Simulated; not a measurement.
K3RuO3: which spin order is lowest?

All numbers below come from an electronic-structure code, DFT PBE, scalar-relativistic, plane waves, PAW. All cells share a 420 eV cutoff and Γ-centred k meshes spaced about 0.3 Å⁻¹ or finer (0.25 for metals, 2π included). Collinear spin where magnetic atoms keep a moment.

The cell below was relaxed from parallel moments. Cell and atoms were then relaxed again from each of the other starts listed; signs follow the order of the atoms, and wave vectors are in units of this cell's reciprocal vectors.

```yaml
crystal:
  lattice:
    - [4.64384, -5.58695, 0.00000]
    - [4.64384, 5.58695, 0.00000]
    - [0.00000, 0.00000, 5.57983]
  atoms:
    - { symbol: K, position: [0.60769, 0.39231, 0.25000] }
    - { symbol: K, position: [0.39231, 0.60769, 0.75000] }
    - { symbol: K, position: [0.32193, 0.09104, 0.75000] }
    - { symbol: K, position: [0.09104, 0.32193, 0.25000] }
    - { symbol: K, position: [0.67807, 0.90896, 0.25000] }
    - { symbol: K, position: [0.90896, 0.67807, 0.75000] }
    - { symbol: Ru, position: [0.19818, 0.80182, 0.25000] }
    - { symbol: Ru, position: [0.80182, 0.19818, 0.75000] }
    - { symbol: O, position: [0.36708, 0.63292, 0.25000] }
    - { symbol: O, position: [0.31241, 0.04619, 0.25000] }
    - { symbol: O, position: [0.95381, 0.68759, 0.25000] }
    - { symbol: O, position: [0.63292, 0.36708, 0.75000] }
    - { symbol: O, position: [0.68759, 0.95381, 0.75000] }
    - { symbol: O, position: [0.04619, 0.31241, 0.75000] }
```

A. no spin polarisation
B. opposed moments in the cell: · · · · · · ↑ ↓ · · · · · ·
C. parallel moments

Question: Which order is lowest, and what are the energies and moments?

Answer: B (opposed moments up to 0.5 μB) is level with C within the noise.

```csv
start,ends with,ΔE (meV/atom),largest site moment (μB),net moment (μB/atom),V (Å³/atom),gap on mesh (eV),group
B,opposed,0,0.46,0.00,20.68,0.49,Cmcm
C,ferromagnetic,0,0.46,0.14,20.68,0.36,Cmcm
A,no moments,31,0.00,0.00,20.61,0.00,Cmcm
```

Only these collinear orders were computed.

The k mesh leaves some 4 meV/atom of noise in the energy of each metallic cell. Kohn–Sham gaps at this level usually fall short of measured ones.

Cost: 3 of the runs behind this (PBE cell relaxation; inputs of 14 atoms) needed 3.2 to 7.2 min of wall time each, on one thread of Intel Xeon 6975P-C (Granite Rapids). Launch command: `dft run input.yaml --threads 1 --pin off --max-ram 2560MiB --backend cpu --events-out ev --progress --plain --runs-dir out`. The hosts were shared, and the program was a development build.
